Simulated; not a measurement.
**Calculated with an electronic-structure code: CeSi2Rh3, settings compared**

The command:

```bash
dft run input.yaml --threads 1 --pin off --max-ram 2560MiB --backend cpu --events-out ev --progress --plain --runs-dir out
```

input.yaml:

```yaml
crystal:
  lattice:
    - [2.966724, 5.138513, 0.0]
    - [-2.966724, 5.138513, 0.0]
    - [0.0, 0.0, 3.352414]
  atoms:
    - { symbol: Rh, position: [0.5, 0.5, 0.5] }
    - { symbol: Rh, position: [0.5, 0.0, 0.5] }
    - { symbol: Rh, position: [0.0, 0.5, 0.5] }
    - { symbol: Si, position: [0.3333, 0.3334, 0.0] }
    - { symbol: Si, position: [0.6666, 0.6667, 0.0] }
    - { symbol: Ce, position: [0.0, 0.0, 0.0] }
  symmetry: { tolerance: 0.0003 }
kpoints:
  mp_grid: { grid: [4, 4, 5], shift: [0, 0, 0] }
magnetization:
  spin_polarized: false
scf:
  occupations: { method: fermi_dirac }
hamiltonian:
  pseudopotentials: { kind: paw }
  xc: pbe
basis:
  ecutwfc: 420
output:
  forces: true
  stress: true
  eigenvalues: true
  write_density: true
  write_potential: true
  elf: true
  volumetric_format: npy
relax:
  max_steps: 40
  cell: {}
```

Origin of the cell: a known structure type with other elements, at an estimated volume, so it need not be a known compound.

The smearing width isn't typed, so it takes its default of 0.1 eV.

Output of this run (shortened):

```
Warning: the atoms were moved onto the symmetric positions of the space group found under crystal.symmetry.tolerance 3.0e-4 (fractional; no operation is sought that the atoms, as they stand i […]
band count auto-derived: 46 (N_el = 71.0; filled up to band 36; 43 by the electrons, moments and atoms)
Pseudopotentials: kind: paw
Pseudopotential: Rh, paw, valence charge 17, recommended cutoff 420 eV (normal), Rh.paw
Pseudopotential: Si, paw, valence charge 4, recommended cutoff 420 eV (normal), Si.paw
Pseudopotential: Ce, paw, valence charge 12, recommended cutoff 420 eV (normal), Ce.paw
Functional definition: PBE
  exchange = pbe_x(kappa = kappa, mu = beta*pi^2/3)
  correlation = pbe_c(beta = beta)
Crystal: 6 atoms, lattice volume = 102.212 Å³
Basis set: ecut = 420 eV, 2015 PW (Γ), exchange–correlation on 80×80×48 points (8 copies of the dense FFT grid, shifted against one another)
Bands: 46, of which v1, the nominal top of the filled ones, is band 36 counted from 1 (35 counted from 0)
[… 9 lines left out …]
Initial density: superposition of atomic densities (neutral atoms: chi_scale 0, normalization atom), corrected by the library's trained network
Functional: x = pbe(κ = 0.804, μ = 0.219515), c = pbe(β = 0.066725)
SCF iter   1: F=—  HF=-27061.115909 eV  Δρ=7.58e-3  dr2=8.44e-2
SCF iter   2: F=—  HF=-27061.113692 eV  Δρ=3.98e-3  dr2=2.15e-2
SCF iter   3: F=—  HF=-27061.113624 eV  Δρ=1.04e-3  dr2=1.29e-3
SCF iter   4: F=—  HF=-27061.113520 eV  Δρ=8.06e-4  dr2=3.45e-4
SCF iter   5: F=—  HF=-27061.113365 eV  Δρ=2.27e-4  dr2=2.51e-5
SCF iter   6: F=—  HF=-27061.113373 eV  Δρ=4.31e-5  dr2=1.60e-6
SCF iter   7: F=—  HF=-27061.113374 eV  Δρ=1.21e-5  dr2=1.50e-7
SCF iter   8: F=-27061.113374 eV  HF=-27061.113374 eV  Δρ=2.83e-6  dr2=6.52e-9
relax step   1: F+E_penalty+E_count = -27061.113374 eV  Δ(F+E_penalty+E_count) = +0.000e0 eV  max|allowed force component| = 1.110e-16 eV/Å  Δτ_max = 0.0000 Å  P = -1.556 GPa  Ω = 102.212 Å³ […]
relax step   2: F+E_penalty+E_count = -27061.643699 eV  Δ(F+E_penalty+E_count) = -5.303e-1 eV  max|allowed force component| = 9.252e-17 eV/Å  Δτ_max = 0.0000 Å  P = +1.971 GPa  Ω = 98.687 Å³ […]
relax step   3: F+E_penalty+E_count = -27061.816177 eV  Δ(F+E_penalty+E_count) = -1.725e-1 eV  max|allowed force component| = 5.243e-17 eV/Å  Δτ_max = 0.0000 Å  P = -1.866 GPa  Ω = 100.107 Å³ […]
relax step   4: F+E_penalty+E_count = -27061.822357 eV  Δ(F+E_penalty+E_count) = -6.179e-3 eV  max|allowed force component| = 7.633e-17 eV/Å  Δτ_max = 0.0000 Å  P = +1.434 GPa  Ω = 97.985 Å³ […]
relax step   5: F+E_penalty+E_count = -27061.827803 eV  Δ(F+E_penalty+E_count) = -5.446e-3 eV  max|allowed force component| = 8.327e-17 eV/Å  Δτ_max = 0.0000 Å  P = +0.011 GPa  Ω = 98.860 Å³ […]
relax step   6: F+E_penalty+E_count = -27061.831670 eV  Δ(F+E_penalty+E_count) = -3.868e-3 eV  max|allowed force component| = 7.093e-17 eV/Å  Δτ_max = 0.0000 Å  P = +0.103 GPa  Ω = 98.860 Å³  stress off target by 2.94e-1 GPa […]
relax step   7: F+E_penalty+E_count = -27061.831755 eV  Δ(F+E_penalty+E_count) = -8.480e-5 eV  max|allowed force component| = 1.850e-16 eV/Å  Δτ_max = 0.0000 Å  P = -0.012 GPa  Ω = 98.910 Å³ […]
relax step   8: F+E_penalty+E_count = -27061.831773 eV  Δ(F+E_penalty+E_count) = -1.797e-5 eV  max|allowed force component| = 6.785e-17 eV/Å  Δτ_max = 0.0000 Å  P = -0.013 GPa  Ω = 98.910 Å³  stress off target by 2.29e-2 GPa […]
SCF 8 converged in 6 iterations: F = -27061.831773 eV  dr2 = 1.24e-11
basis re-selected at this cell: Δ(F+E_penalty+E_count) = -1.797e-5 eV, ΔP = -0.000 GPa vs the last step (what re-selecting the basis moved, of the pressure what is left beyond the Pulay corre […]
SCF converged after 6 iterations
Free energy (F): -27061.831773 eV
Harris-Foulkes:  -27061.831773 eV  (|F-HF|=1.09e-11)
Internal energy: -27061.569036 eV  (E = F + TS)
E sigma→0 (E₀):  -27061.700405 eV
Entropy (-TS):   -0.262737 eV (-43.789 meV/atom)
Fermi energy:    16.817561 eV
--- Per-component energies (eV) ---
  E_band       = -436.320665
  E_kinetic    = 2183.172225
  E_local      = -7140.063995  (includes V_loc(G=0)·N_el)
  E_nonlocal   = 1070.662496
  E_hartree    = 2709.102712
  E_xc         = -1004.930652
  E_vxc        = -1184.477023  (∫ρ·V_xc dr)
  E_paw        = -17265.224311  (= ΣΔE_a)
  E_vpaw       = -783.822367  (= ΣTr[D̂ρ^β])
  E_aug_tail   = 0.002644  (compensation charges beyond the density's cutoff)
  E_ewald      = -7614.290155
  E_smearing   = -0.262737  (= −TS)
  Σ components = -27061.831773   (vs F -27061.831773, Δ=0.00e0)
--- Forces (eV/Å), atoms counted from 1 ---
  atom   1  Rh    -0.000000     0.000000     0.000000
  atom   2  Rh    -0.000000     0.000000     0.000000
  atom   3  Rh     0.000000    -0.000000     0.000000
  atom   4  Si    -0.000000    -0.000000    -0.000000
  atom   5  Si     0.000000     0.000000     0.000000
  atom   6  Ce     0.000000     0.000000     0.000000
  max |Σ_I F_I| component: 3.70e-17 eV/Å
--- Stress (GPa, compression-positive) ---
       -0.007547       0.000000       0.000000
        0.000000      -0.007547       0.000000
        0.000000      -0.000000      -0.022860
  P = ⅓ Tr σ = -0.0127 GPa (-0.127 kbar)
--- Relaxed structure (6 steps of the walk, 6 accepted, 2 SCFs on fresh bases) ---
  F+E_penalty+E_count = -27061.831773 eV   max|allowed force component| = 6.785e-17 eV/Å   (the final SCF, on the basis selected at the relaxed cell)
  cell:  # Å, volume = 98.9100 Å³
    - [2.779564, 4.814346, 3.737e-18]
    - [-2.779564, 4.814346, 3.737e-18]
    - [0.0, 2.438e-18, 3.695694]
  atoms:
    - { symbol: Rh, position: [0.5, 0.5, 0.5] }
    - { symbol: Rh, position: [0.5, -1.266e-19, 0.5] }
    - { symbol: Rh, position: [-1.266e-19, 0.5, 0.5] }
    - { symbol: Si, position: [0.333333, 0.333333, 0.0] }
    - { symbol: Si, position: [0.666667, 0.666667, 0.0] }
    - { symbol: Ce, position: [2.313e-17, 6.511e-18, 0.0] }
```

The same input was run again with these changes:

1. `hamiltonian.pseudopotentials` { kind: paw } → { kind: nc }; `kpoints.mp_grid.grid` [4, 4, 5] → [6, 6, 8]
2. `scf.occupations.method` fermi_dirac → cold; `scf.occupations.width` default → 0.025; `scf.eigensolver.kind` default → davidson
3. `kpoints.mp_grid.grid` [4, 4, 5] → [5, 5, 6]; `hamiltonian.dispersion` default → d3bj
4. `scf.max_iter` default → 1

| run | end | SCF iterations | volume (Å³/atom) | max force component (eV/Å) | gap on mesh (eV) | moment (μB) | ΔE(σ→0) (meV/atom) |
| --- | --- | --- | --- | --- | --- | --- | --- |
| base | converged | 58 | 16.48 | 0.000 | – | – | 0 |
| 1 | input refused | 0 | – | – | – | – | – |
| 2 | converged | 59 | 16.44 | 0.000 | – | – | 1.31 |
| 3 | converged | 57 | 15.98 | 0.000 | – | – | – |
| 4 | SCF not converged | 1 | – | – | – | – | – |

Energies are compared only where functional, datasets, charge and starting cell are the same.

Caveats of the base run: f shells without a U or exact exchange are poorly placed; no spin polarisation, so a magnetic state may lie lower; no spin-orbit coupling, though heavy elements are present; the k mesh is coarse if the cell is a metal; the relaxation held the start's symmetry, so the end may be a saddle point.

The base run took 35 s on 1 thread of Arm Neoverse V2 (shared host), peak memory 0.41 GiB, from the program's own first density.
